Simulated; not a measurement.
These are results of DFT PBE, scalar-relativistic, plane waves, PAW, not measurements. All cells share a 420 eV cutoff and Γ-centred k meshes spaced at most about 0.3 Å⁻¹ (about 0.25 or finer for metals, 2π included). Collinear spin in cells that started with moments and kept them past the coarse steps, no spin elsewhere.

Temperature and zero-point effects are left out.

Compare these two cells of Y₂ScAs₃, each relaxed at this level.

A. (site moments Sc 0.3 μB)

```cif
data_structure
_symmetry_space_group_name_H-M 'P-6m2'
_symmetry_Int_Tables_number 187
_cell_length_a 4.5746
_cell_length_b 4.5746
_cell_length_c 7.6107
_cell_angle_alpha 90.000
_cell_angle_beta 90.000
_cell_angle_gamma 120.000
_cell_volume 137.93
loop_
_atom_site_label
_atom_site_type_symbol
_atom_site_symmetry_multiplicity
_atom_site_Wyckoff_symbol
_atom_site_fract_x
_atom_site_fract_y
_atom_site_fract_z
_atom_site_occupancy
Y1 Y 2 h 0.33333 0.66667 0.28210 1
Sc1 Sc 1 e 0.66667 0.33333 0.00000 1
As1 As 1 f 0.66667 0.33333 0.50000 1
As2 As 1 a 0.00000 0.00000 0.00000 1
As3 As 1 b 0.00000 0.00000 0.50000 1
```

B. (site moments Sc 0.7 μB)

```cif
data_structure
_symmetry_space_group_name_H-M 'P6/mmm'
_symmetry_Int_Tables_number 191
_cell_length_a 6.7421
_cell_length_b 6.7421
_cell_length_c 4.0524
_cell_angle_alpha 90.000
_cell_angle_beta 90.000
_cell_angle_gamma 120.000
_cell_volume 159.53
loop_
_atom_site_label
_atom_site_type_symbol
_atom_site_symmetry_multiplicity
_atom_site_Wyckoff_symbol
_atom_site_fract_x
_atom_site_fract_y
_atom_site_fract_z
_atom_site_occupancy
Y1 Y 2 c 0.33333 0.66667 0.00000 1
Sc1 Sc 1 a 0.00000 0.00000 0.00000 1
As1 As 3 g 0.50000 0.00000 0.50000 1
```

Task: Which would you expect to be lower, and how large is the difference?

Result: A is lower, by 95 meV/atom. A has space group P-6m2 (No. 187), 23.0 Å³/atom and no gap on its mesh; B has space group P6/mmm (No. 191), 26.6 Å³/atom and no gap. Counting As atoms around Sc and Y (those within 1.25 times the shortest such distance or 1.15 times the sum of covalent radii, 1.27 where that leaves under three; a plus sign parts nearer from farther groups; the shortest distance is added where it exceeds 1.18 times the sum of covalent radii), A has Y 6+3, Sc 3 and B has Y 6, Sc 12 from 3.9 Å. The denser one is the lower, and pressure would at first widen the difference. In A, Y has 6 As at 3.12 Å, 1 Y at 3.32 Å, 3 As at 3.40 Å and 3 Sc at 3.40 Å; Sc has 3 As at 2.64 Å and 6 Y at 3.40 Å; As on its first site has 3 As at 2.64 Å and 6 Y at 3.12 Å; 2 more sites not described. In B, around Y lie 6 As at 2.81 Å, 3 Sc at 3.89 Å and 5 Y at 3.89–4.05 Å; Sc is surrounded by 6 Y at 3.89 Å, 12 As at 3.93 Å and 2 Sc at 4.05 Å; As has 4 Y at 2.81 Å, 4 As at 3.37 Å and 4 Sc at 3.93 Å. Both come from invented guesses.

Another magnetic order may lie lower. Cells relaxed within their symmetry can be saddle points.

Time and hardware: of two of the runs behind this (PBE cell relaxation; inputs of 6 atoms), the shorter took 5 min of wall time and the longer 21 min, on one thread of Arm Neoverse N1. Launch command: `dft run input.yaml --threads 1 --pin off --max-ram 2560MiB --backend cpu --events-out ev --progress --plain --runs-dir out`. The hosts were shared with other jobs. The program was a development build.
